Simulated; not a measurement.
Here is an unrelaxed guess for TmN.

```yaml
crystal:
  lattice:
    - [3.17142, 0.00000, 0.00000]
    - [0.00000, 3.17142, 0.00000]
    - [0.00000, 0.00000, 3.55612]
  atoms:
    - { symbol: Tm, position: [0.50000, 0.50000, 0.50000] }
    - { symbol: N, position: [0.00000, 0.00000, 0.00000] }
```

These are results of DFT PBE, scalar-relativistic, plane waves, PAW, and for the lanthanide a 4f-in-core norm-conserving potential, not measurements. Cutoff 690 eV; k points 6×6×6 on the computed 2-atom cell (Γ-centred); Gaussian smearing, width 0.10 eV; no spin polarisation.

Formation energies are uncorrected and refer to the elements' standard structures at the same level (N₂ as a molecule).

Task: Estimate its pressure, forces and energy as it stands.

Result: The pressure is -25.0 GPa (the mean over three directions, positive in compression), the largest force is 0.00 eV/Å (symmetry fixes the atoms), and the energy is −0.09 eV/atom against the elements. The shortest distance is 2.86 Å.

Task: Is it a good guess?

Result: A rough one: relaxing gains about 0.72 eV/atom (the start's value is from the coarse mesh, so the gain is rough) in 11 ionic steps and ends at −0.81 eV/atom on the finer mesh. The symmetry goes from P4/mmm (No. 123) to Pm-3m (No. 221). The end has the caesium chloride type. The volume per atom shrinks by 28.8 %, from 17.9 to 12.7 Å³. The shortest distance goes from 2.86 Å (Tm–N) to 2.55 Å (Tm–N). Conventional cell: a = 2.941 Å. Tm has 8 N at 2.55 Å and 6 Tm at 2.94 Å; around N lie 8 Tm at 2.55 Å and 6 N at 2.94 Å.

The last run used an 18×18×18 mesh for its 2-atom cell and Gaussian smearing of 0.10 eV. The relaxation can't lower the symmetry of the start, and the grade says only how near the guess is to its own end. Symmetry constrained the relaxation, so the result can be a saddle point. Another cell of TmN relaxed alike, in Fm-3m, lies 0.99 eV/atom lower, so this cell isn't the stable form at this level.

The lanthanide is trivalent by construction, without f bands, f moments or other valences. The reference runs of the other elements, and any phases without the lanthanide, used 420 eV, which shifts energies against them by under 10 meV/atom. The lanthanide's reference is the lowest of its hcp, dhcp and fcc cells.

Wall times with 2 atoms in the input, where recorded: PBE single point, 4.2 s; PBE cell relaxation (3 runs), 17 to 57 s each. They ran on one thread of Intel Xeon at 2.5 GHz (Skylake/Cascade Lake). Launch command: `dft run input.yaml --threads 1 --pin off --max-ram 2560MiB --backend cpu --events-out ev --progress --plain --runs-dir out`. This isn't a like-for-like benchmark. The hosts were shared, and the program was a development build.
